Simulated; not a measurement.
All numbers below come from DFT PBE, scalar-relativistic, plane waves, PAW. Settings: cutoff 420 eV, Γ-centred meshes spaced at most about 0.3 Å⁻¹, and about 0.25 Å⁻¹ or finer for metals (2π included), Gaussian smearing. No spin polarisation in the final relaxations.

Each of these unrelaxed guesses is relaxed in cell and atoms within its symmetry. A guess keeps its type if space group and coordination stay and the shape of the cell changes little (axis ratios within about 15 %, angles within 6°); the volume may change.

1. Ga2Te3O

Space group R-3m:H (No. 166). a = 6.222 Å, b = 6.222 Å, c = 14.767 Å, α = 90.00°, β = 90.00°, γ = 120.00°
```json
{"atom": "Ga", "site": "6c", "symmetry": "3m", "x": "0.3333", "y": "0.6667", "z": "0.2924"}
{"atom": "Te", "site": "9d", "symmetry": ".2/m", "x": "0.8333", "y": "0.1667", "z": "0.1667"}
{"atom": "O", "site": "3a", "symmetry": "-3m", "x": "0.0000", "y": "0.0000", "z": "0.0000"}
```

2. InBiTe3

Space group Pm-3m (No. 221). a = 5.508 Å, b = 5.508 Å, c = 5.508 Å, α = 90.00°, β = 90.00°, γ = 90.00°
```
atom  site  symmetry       x       y       z
  In    1a      m-3m  0.0000  0.0000  0.0000
  Bi    1b      m-3m  0.5000  0.5000  0.5000
  Te    3d    4/mm.m  0.5000  0.0000  0.0000
```

3. Y3Sc2S5

Space group P-4m2 (No. 115). a = 4.472 Å, b = 4.472 Å, c = 10.759 Å, α = 90.00°, β = 90.00°, γ = 90.00°
```csv
atom,site,symmetry,x,y,z
Y,2g,2mm.,0.0000,0.5000,0.3713
Y,1b,-4m2,0.5000,0.5000,0.0000
Sc,2g,2mm.,0.0000,0.5000,0.7513
S,1c,-4m2,0.5000,0.5000,0.5000
S,1d,-4m2,0.0000,0.0000,0.5000
S,2g,2mm.,0.0000,0.5000,0.1350
S,1a,-4m2,0.0000,0.0000,0.0000
```

**Question.** Which guesses survive the relaxation?

**Answer.** Guess 2 keeps its type. Symmetry leaves only the cell edge free in guess 2, so these can't change.

```csv
guess,kept,start group,end group,V start (Å³/atom),V end,"b/a and c/a, end over start",nearest neighbours start,nearest neighbours end
1,no,R-3m,R-3m,27.5,24.1,"1.00, 0.50","Ga 16, O 6, Te 6","Ga 4, O 6, Te 4"
2,yes,Pm-3m,Pm-3m,33.4,35.8,"1.00, 1.00","Bi 12, In 6, Te 2","Bi 12, In 6, Te 2"
3,no,P-4m2,P-4m2,21.5,22.3,"1.00, 1.72","S 4/5, Sc 16, Y 4/5","S 4/5/8, Sc 4, Y 4/5"
```

Neighbours count within 15 % of an atom's shortest distance; end groups are read at 0.02 Å (0.05 Å in metals).

These runs have no spin–orbit coupling, which can matter for Bi and Te. In Y3Sc2S5 P-4m2 an odd number of electrons in the primitive cell allows no gap without spin; a larger cell or a magnetic state could open one. A magnetic state wasn't ruled out in cells without spin, among them Y3Sc2S5 P-4m2. Cells relaxed within their symmetry can be saddle points.

In counts of neighbours, a slash parts the counts of unlike sites.

Timing: 3 of the runs behind this (PBE cell relaxation; inputs of 5 to 10 atoms) took 75 s to 17 min of wall time each, on one thread of various AMD EPYC, Arm Neoverse and Intel Xeon processors. Launch command: `dft run input.yaml --threads 1 --pin off --max-ram 2560MiB --backend cpu --events-out ev --progress --plain --runs-dir out`. The hosts were shared with other jobs. The program was a development build.
